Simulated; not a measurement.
The elements of this relaxed trial crystal are hidden behind letters.

```
lattice vectors (Å)
  -3.7380    3.7380    3.7380
   3.7380   -3.7380    3.7380
   3.7380    3.7380   -3.7380
fractional positions
X 0.0000 0.0000 0.0000
Z 0.0000 0.5000 0.5000
Z 0.5000 0.5000 0.0000
Z 0.5000 0.0000 0.5000
Z 0.0000 0.0000 0.5000
Z 0.0000 0.5000 0.0000
Z 0.5000 0.0000 0.0000
Z 0.5000 0.5000 0.5000
```

These are results of an electronic-structure code, DFT PBE, scalar-relativistic, plane waves, PAW, not measurements. Plane waves to 420 eV, a 6×6×6 mesh through Γ for the 8-atom cell and 0.10 eV Gaussian smearing; no spin polarisation.

- Space group: Im-3m (No. 229)
- Conventional cell: a = 7.476 Å
- Volume per atom: 26.11 Å³
- Density: 6.83 g/cm³
- Energy over the elements: +0.21 eV/atom
- Gap on the 6×6×6 mesh of the 8-atom cell: 0 eV (a metal)

Energies are uncorrected and count from the elements' standard states at the same level.

Q: X is a p-block element of period 3 and Z is a p-block element of period 5. Which elements are they?

A: X = Si, Z = Sn, so the formula is SiSn7. Density times volume gives a mean mass of 6.83 × 26.11/1.6605 = 107.4 u per atom, and this set has 107.4 u. Around Si lie 8 Sn at 3.24 Å and 6 Sn at 3.74 Å; Sn on a site of symmetry 4/mmm is surrounded by 8 Sn at 3.24 Å, 2 Si at 3.74 Å and 4 Sn at 3.74 Å; Sn on a site of symmetry -3m is surrounded by 2 Si at 3.24 Å, 6 Sn at 3.24 Å and 6 Sn at 3.74 Å. Other sets within the hints have nearly the same mass, so mass alone doesn't settle it; this one was computed.

Symmetry constrained the relaxation, so the result can be a saddle point. Another cell of the same search, in P-43m, lies 145 meV/atom lower, so this cell isn't the stable form at this level.

Run times: 3 of the runs behind this (PBE cell relaxation; inputs of 8 atoms) took 12 s to 2 min of wall time each, on one thread of Intel Xeon Platinum 8259CL (Skylake/Cascade Lake). Launch command: `dft run input.yaml --threads 1 --pin off --max-ram 2560MiB --backend cpu --events-out ev --progress --plain --runs-dir out`. The hosts were shared, and the program was a development build.
